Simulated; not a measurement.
The cell of LaGe2I is invented: random cell by space group and Wyckoff sites (C2/m, No. 12). Its size is a rough estimate.

```cif
data_structure
_symmetry_space_group_name_H-M 'C2/m'
_symmetry_Int_Tables_number 12
_cell_length_a 8.9639
_cell_length_b 5.5487
_cell_length_c 5.4719
_cell_angle_alpha 90.000
_cell_angle_beta 112.329
_cell_angle_gamma 90.000
_cell_volume 251.75
loop_
_atom_site_label
_atom_site_type_symbol
_atom_site_symmetry_multiplicity
_atom_site_Wyckoff_symbol
_atom_site_fract_x
_atom_site_fract_y
_atom_site_fract_z
_atom_site_occupancy
La1 La 2 a 0.00000 0.00000 0.00000 1
Ge1 Ge 4 i 0.65189 0.00000 0.22916 1
I1 I 2 c 0.00000 0.00000 0.50000 1
```

Level of theory: DFT PBE, scalar-relativistic, plane waves, PAW. Cutoff 420 eV, Gaussian smearing, Γ-centred meshes. Cell and atoms relax first on a coarse mesh and then on a finer one. In between, the cell is made exact in the group found at 0.06 Å. In metals the finer mesh still leaves noise of several meV/atom or more. The steps can't lower the symmetry of their start. No spin polarisation.

A guess keeps its type if space group and coordination stay and the shape of the cell changes little (axis ratios within about 15 %, angles within 6°); the volume may change.

Question: Will the relaxed cell still be of the starting type?

Answer: It doesn't keep its type. The symmetry stays C2/m (No. 12). The volume per atom grows by 28.3 %, from 31.5 to 40.4 Å³. The shortest distance goes from 2.74 Å (La–I) to 2.33 Å (Ge–Ge). Counting neighbours within 15 % of an atom's shortest distance, the start has Ge 4, I 4, La 6 and the end Ge 1, I 2, La 8. In detail, at the end La is surrounded by 2 Ge at 3.04 Å, 2 I at 3.18 Å and 4 Ge at 3.25 Å; Ge has 1 Ge at 2.33 Å, 1 La at 3.04 Å and 2 La at 3.25 Å; I has 2 La at 3.18 Å.

```
La Ge I
1.0
     4.19773   -3.03540    0.00000
     4.19773    3.03540    0.00000
    -0.50424    0.00000    6.33686
La Ge I
1 2 1
Direct
  0.00000 0.00000 0.00000
  0.63766 0.63766 0.98759
  0.36234 0.36234 0.01241
  0.00000 0.00000 0.50000
```

The last run used a 10×10×8 mesh (in the run's order of axes) for its 4-atom cell and Gaussian smearing of 0.10 eV. These runs have no spin–orbit coupling, which can matter for I. Symmetry constrained the relaxation, so the result can be a saddle point.

Wall time of the runs with 4 atoms in the input, where recorded: PBE single point, 6.6 s; PBE cell relaxation (2 runs), 3 to 16 min each. They ran on one thread of Intel Xeon at 2.7 GHz. Launch command: `dft run input.yaml --threads 1 --pin off --max-ram 2560MiB --backend cpu --events-out ev --progress --plain --runs-dir out`. The times give a sense of scale, and aren't a controlled comparison. The hosts were shared, so the times are rough. The program was a development build.
